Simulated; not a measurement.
input.yaml

```yaml
crystal:
  lattice:
    - [2.7365538132, 0.0, 0.0]
    - [0.0, 2.7365538132, 0.0]
    - [0.0, 0.0, 2.7365538132]
  atoms:
    - { symbol: Ge, position: [0.0, 0.0, 0.0] }
hamiltonian:
  xc: rpbe
  pseudopotentials:
    kind: paw
    paw:
      Ge: "pseudopotentials/Ge.paw"
basis:
  ecutwfc: 420
  fft_grid_basis: typed
kpoints:
  mp_grid: { grid: [13, 13, 13], shift: [0, 0, 0] }
magnetization:
  spin_polarized: false
scf:
  occupations: { method: fermi_dirac, width: 0.1 }
  lower_state_search: "off"
output:
  stress: true
```

and its output:

```
Engine: dft, aarch64-unknown-linux-gnu
Pseudopotentials: kind: paw
Pseudopotential: Ge, paw, valence charge 14, recommended cutoff 420 eV (normal) 
Functional definition: RPBE
  parameter kappa = 0.804
  parameter beta = 0.06672455060314922
  exchange = rpbe_x(kappa = kappa, mu = beta*pi^2/3)
  correlation = pbe_c(beta = beta)
Crystal: 1 atoms, lattice volume = 20.493 Å³
Basis set: ecut = 420 eV, 389 PW (Γ)
Bands: 11, of which v1, the nominal top of the filled ones, is band 7 counted from 1 (6 counted from 0)
Symmetry: 48 space group operations
Space group: Pm-3m (ITA 221), of the structure as read, at distance tolerance 2.7e-5 Å
k-points: 84 of 2197
Non-local potential: Ge, projectors of the file, l = 0: 2, l = 1: 2, l = 2: 3, l = 3: 1
PAW form: soft (Blöchl's): semilocal exchange-correlation on the pseudo side does not see the compensation charge
PAW frozen core: Ge, regenerated for the run's functional, and the local potential with it (the file was generated under x = pbe(κ = 0.804, μ = 0.2195149727645171), c = pbe(β = 0.06672455060314922))
PAW one-centre angular grid: Ge, 590 points (default); XC on 64 Gauss nodes
Initial density: superposition of atomic densities (neutral atoms: chi_scale 0, normalization atom), corrected by the library's trained network
Initial wavefunctions: pseudopotential atomic-orbital guess
Functional: x = rpbe, c = pbe(β = 0.06672455060314922)
SCF iter   1: F=—  HF=-4300.452851 eV  |F-HF|=—  |Δ(HF+E_count)|=         —  Δρ=2.19e-3  dr2=4.15e-4  ethr=1.77e-3  ⟨swp⟩=5.1  Hψ=5277  notcnv=0
SCF iter   2: F=—  HF=-4300.452419 eV  |F-HF|=—  |Δ(HF+E_count)|=   4.32e-4  Δρ=8.99e-4  dr2=2.00e-4  ethr=2.96e-6  ⟨swp⟩=2.0  Hψ=2101  notcnv=0
SCF iter   3: F=—  HF=-4300.452404 eV  |F-HF|=—  |Δ(HF+E_count)|=   1.46e-5  Δρ=4.38e-4  dr2=3.14e-5  ethr=1.43e-6  ⟨swp⟩=2.0  Hψ=1485  notcnv=0
SCF iter   4: F=—  HF=-4300.452410 eV  |F-HF|=—  |Δ(HF+E_count)|=   5.99e-6  Δρ=3.64e-5  dr2=1.64e-7  ethr=2.24e-7  ⟨swp⟩=2.0  Hψ=1068  notcnv=0
iter 5 did not close the SCF: its close was put off for the readings that it lacked (scf_convergence_deferred on its scf_iter line)
SCF iter   5: F=-4300.452411 eV  HF=-4300.452411 eV  |F-HF|=2.65e-8  |Δ(HF+E_count)|=   2.67e-7  Δρ=9.61e-6  dr2=8.21e-9  ethr=1.17e-9  ⟨swp⟩=2.0  Hψ=1511  notcnv=0
SCF iter   6: F=-4300.452411 eV  HF=-4300.452411 eV  |F-HF|=7.13e-10  |Δ(HF+E_count)|=   1.02e-8  Δρ=1.45e-6  dr2=2.04e-10  ethr=5.86e-11  ⟨swp⟩=1.2  Hψ=2777  notcnv=0
SCF 1 converged in 6 iterations: F = -4300.452411 eV  dr2 = 2.04e-10
SCF converged after 6 iterations
Free energy (F): -4300.452411 eV
Harris-Foulkes:  -4300.452411 eV  (|F-HF|=7.13e-10)
Internal energy: -4300.437625 eV  (E = F + TS)
E sigma→0 (E₀):  -4300.445018 eV
Entropy (-TS):   -0.014786 eV (-14.786 meV/atom)
Fermi energy:    9.770118 eV
--- Per-component energies (eV) ---
  E_band       = -129.381754
  E_kinetic    = 109.797513
  E_local      = -2245.015972  (includes V_loc(G=0)·N_el)
  E_nonlocal   = 415.803026
  E_hartree    = 980.565946
  E_xc         = -75.218689
  E_vxc        = -63.855554  (∫ρ·V_xc dr)
  E_paw        = -2023.071903  (= ΣΔE_a)
  E_vpaw       = -307.243855  (= ΣTr[D̂ρ^β])
  E_aug_tail   = 0.000344  (compensation charges beyond the density's cutoff)
  E_ewald      = -1463.115984
  E_core_change = -0.181906  (= ΣΔE_core)
  E_smearing   = -0.014786  (= −TS)
  E_closure    = 0.000000  (closes the sum)
  Σ components = -4300.452411   (vs F -4300.452411, Δ=0.00e0)
--- Stress (GPa, compression-positive) ---
       -0.104059       0.000000       0.000000
        0.000000      -0.104059       0.000000
        0.000000       0.000000      -0.104059
  P = ⅓ Tr σ = -0.1041 GPa (-1.041 kbar)
```

The RPBE equation of state behind this took 0.74 s (wall time) on 2 threads of Arm Neoverse V1. The host was shared, so the time is rough. The program was a development build.
